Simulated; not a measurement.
Geometry optimisation: input, command and trajectory.

```yaml
crystal:
  lattice:
    - [6.1460699246, 0.0, 0.0]
    - [0.0, 6.1460699246, 0.0]
    - [0.0, 0.0, 6.1460699246]
  atoms:
    - { symbol: Sr, position: [0.0, 0.5, 0.25] }
    - { symbol: Sr, position: [0.0, 0.5, 0.75] }
    - { symbol: Sr, position: [0.25, 0.0, 0.5] }
    - { symbol: Sr, position: [0.75, 0.0, 0.5] }
    - { symbol: Sr, position: [0.5, 0.75, 0.0] }
    - { symbol: Sr, position: [0.5, 0.25, 0.0] }
    - { symbol: Pd, position: [0.0, 0.0, 0.0] }
    - { symbol: Pd, position: [0.5, 0.5, 0.5] }
basis:
  ecutwfc: 420
kpoints:
  mp_grid: { grid: [4, 4, 4] }
hamiltonian:
  xc: pbe
scf:
  occupations: { method: gaussian, width: 0.1 }
  lower_state_search: "off"
output:
  forces: true
  stress: true
  eigenvalues: true
relax:
  adjacent_minimum: "off"
  f_tol: 0.04
  max_steps: 70
  cell: { stress_tol: 0.4 }
```

```bash
dft run input.yaml --threads 1 --pin off --max-ram 2560MiB --backend cpu --events-out ev --progress --plain --runs-dir out
```

The calculation used DFT PBE, scalar-relativistic, plane waves, PAW.

Of 5 frames 5 are shown, positions in Å and forces in eV/Å; the SCF threshold varies from step to step. Steps run on the plane waves of an earlier cell, with a Pulay correction in the pressure. The basis is chosen afresh for the last frame, the zero of the energies, and at times for earlier ones too; energy and pressure step there, also at an unchanged geometry.

```xyz
8
Lattice="6.1461 0.0000 0.0000 0.0000 6.1461 0.0000 0.0000 0.0000 6.1461" Properties=species:S:1:pos:R:3:forces:R:3 pbc="T T T" step=1 free_energy_over_end_meV_per_atom=145.92 pressure_GPa=7.02
Sr    0.0000    3.0730    1.5365    0.0000    0.0000    0.0000
Sr    0.0000    3.0730    4.6096    0.0000    0.0000    0.0000
Sr    1.5365    0.0000    3.0730    0.0000    0.0000    0.0000
Sr    4.6096    0.0000    3.0730    0.0000    0.0000    0.0000
Sr    3.0730    4.6096    0.0000    0.0000    0.0000    0.0000
Sr    3.0730    1.5365    0.0000    0.0000    0.0000    0.0000
Pd    0.0000    0.0000    0.0000    0.0000    0.0000    0.0000
Pd    3.0730    3.0730    3.0730    0.0000    0.0000    0.0000
8
Lattice="6.4457 0.0000 0.0000 0.0000 6.4457 0.0000 0.0000 0.0000 6.4457" Properties=species:S:1:pos:R:3:forces:R:3 pbc="T T T" step=2 free_energy_over_end_meV_per_atom=24.81 pressure_GPa=2.25
Sr    0.0000    3.2228    1.6114    0.0000    0.0000    0.0000
Sr    0.0000    3.2228    4.8343    0.0000    0.0000    0.0000
Sr    1.6114    0.0000    3.2228    0.0000    0.0000    0.0000
Sr    4.8343    0.0000    3.2228    0.0000    0.0000    0.0000
Sr    3.2228    4.8343    0.0000    0.0000    0.0000    0.0000
Sr    3.2228    1.6114    0.0000    0.0000    0.0000    0.0000
Pd    0.0000    0.0000    0.0000    0.0000    0.0000    0.0000
Pd    3.2228    3.2228    3.2228    0.0000    0.0000    0.0000
8
Lattice="6.6082 0.0000 0.0000 0.0000 6.6082 0.0000 0.0000 0.0000 6.6082" Properties=species:S:1:pos:R:3:forces:R:3 pbc="T T T" step=3 free_energy_over_end_meV_per_atom=3.13 pressure_GPa=0.53
Sr    0.0000    3.3041    1.6520    0.0000    0.0000    0.0000
Sr    0.0000    3.3041    4.9561    0.0000    0.0000    0.0000
Sr    1.6520    0.0000    3.3041    0.0000    0.0000    0.0000
Sr    4.9561    0.0000    3.3041    0.0000    0.0000    0.0000
Sr    3.3041    4.9561    0.0000    0.0000    0.0000    0.0000
Sr    3.3041    1.6520    0.0000    0.0000    0.0000    0.0000
Pd    0.0000    0.0000    0.0000    0.0000    0.0000    0.0000
Pd    3.3041    3.3041    3.3041    0.0000    0.0000    0.0000
8
Lattice="6.6618 0.0000 0.0000 0.0000 6.6618 0.0000 0.0000 0.0000 6.6618" Properties=species:S:1:pos:R:3:forces:R:3 pbc="T T T" step=4 free_energy_over_end_meV_per_atom=1.62 pressure_GPa=0.04
Sr    0.0000    3.3309    1.6654    0.0000    0.0000    0.0000
Sr    0.0000    3.3309    4.9963    0.0000    0.0000    0.0000
Sr    1.6654    0.0000    3.3309    0.0000    0.0000    0.0000
Sr    4.9963    0.0000    3.3309    0.0000    0.0000    0.0000
Sr    3.3309    4.9963    0.0000    0.0000    0.0000    0.0000
Sr    3.3309    1.6654    0.0000    0.0000    0.0000    0.0000
Pd    0.0000    0.0000    0.0000    0.0000    0.0000    0.0000
Pd    3.3309    3.3309    3.3309    0.0000    0.0000    0.0000
8
Lattice="6.6618 0.0000 0.0000 0.0000 6.6618 0.0000 0.0000 0.0000 6.6618" Properties=species:S:1:pos:R:3:forces:R:3 pbc="T T T" step=5 free_energy_over_end_meV_per_atom=0.00 pressure_GPa=0.15
Sr    0.0000    3.3309    1.6654    0.0000    0.0000    0.0000
Sr    0.0000    3.3309    4.9963    0.0000    0.0000    0.0000
Sr    1.6654    0.0000    3.3309    0.0000    0.0000    0.0000
Sr    4.9963    0.0000    3.3309    0.0000    0.0000    0.0000
Sr    3.3309    4.9963    0.0000    0.0000    0.0000    0.0000
Sr    3.3309    1.6654    0.0000    0.0000    0.0000    0.0000
Pd    0.0000    0.0000    0.0000    0.0000    0.0000    0.0000
Pd    3.3309    3.3309    3.3309    0.0000    0.0000    0.0000
```

The start puts this composition into another compound's structure type, which needn't suit it. At the end the space group is Pm-3n (tolerance 0.05 Å).

Time: 48 s on 1 thread of Arm Neoverse V1, with other jobs on the host, peak memory 0.5 GiB.

The k mesh is coarse. Spin polarisation was left out, and a magnetic state may lie lower.